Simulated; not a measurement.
All numbers below come from DFT PBE, scalar-relativistic, plane waves, PAW. All cells share a 420 eV cutoff and Γ-centred k meshes spaced at most about 0.3 Å⁻¹ (about 0.25 or finer for metals, 2π included). No spin polarisation.

These are static total energies at zero pressure.

Two forms of LuTa2 were relaxed alike.

A. Space group P4/nmm (No. 129), tetragonal, a = 3.709 Å, c = 10.246 Å. Lu has 9 Ta at 3.05–3.28 Å and 4 Lu at 3.71 Å; Ta on a site of symmetry -4m2 is surrounded by 4 Ta at 2.62 Å, 4 Lu at 3.20 Å and 4 Ta at 3.71 Å; Ta on a site of symmetry 4mm has 4 Ta at 2.84 Å, 1 Lu at 3.05 Å, 4 Lu at 3.28 Å and 4 Ta at 3.71 Å.

B. Space group P6_3/mmc (No. 194), hexagonal, a = 4.930 Å, c = 5.859 Å. Lu is surrounded by 5 Ta at 2.85–2.93 Å, 6 Ta at 3.20 Å and 6 Lu at 4.08 Å; Ta on a site of symmetry -6m2 is surrounded by 5 Lu at 2.85–2.93 Å and 6 Ta at 3.20 Å; around Ta on a site of symmetry -3m lie 2 Ta at 2.93 Å, 6 Lu at 3.20 Å and 6 Ta at 3.20 Å.

Problem. Which would you expect to be lower, and how large is the difference?

Solution. B is lower, by 170 meV/atom. A has space group P4/nmm (No. 129), 23.5 Å³/atom and no gap on its mesh; B has the Ni2In type, space group P6_3/mmc (No. 194), 20.6 Å³/atom and no gap. Counting all near atoms (those within 1.25 times the shortest distance at each site; a plus sign parts nearer from farther groups; a slash parts the counts of unlike sites), A has Lu 9+4, Ta 4+4/9 and B has Lu 11, Ta 11/14. The denser one is the lower, and pressure would at first widen the difference. Even the lower one lies +0.49 eV/atom against the reference forms of the elements (uncorrected), so neither is stable at this level. Both come from invented guesses. The lowest form computed isn't among them: it has the cubic Laves (C15) type, space group Fd-3m (No. 227), 21.8 Å³/atom and lies 253 meV/atom below the best shown.

These runs have no spin–orbit coupling, which can matter for Ta. Cells relaxed within their symmetry can be saddle points. Some types were kept out of the candidates beforehand, so the set may lack a known form.
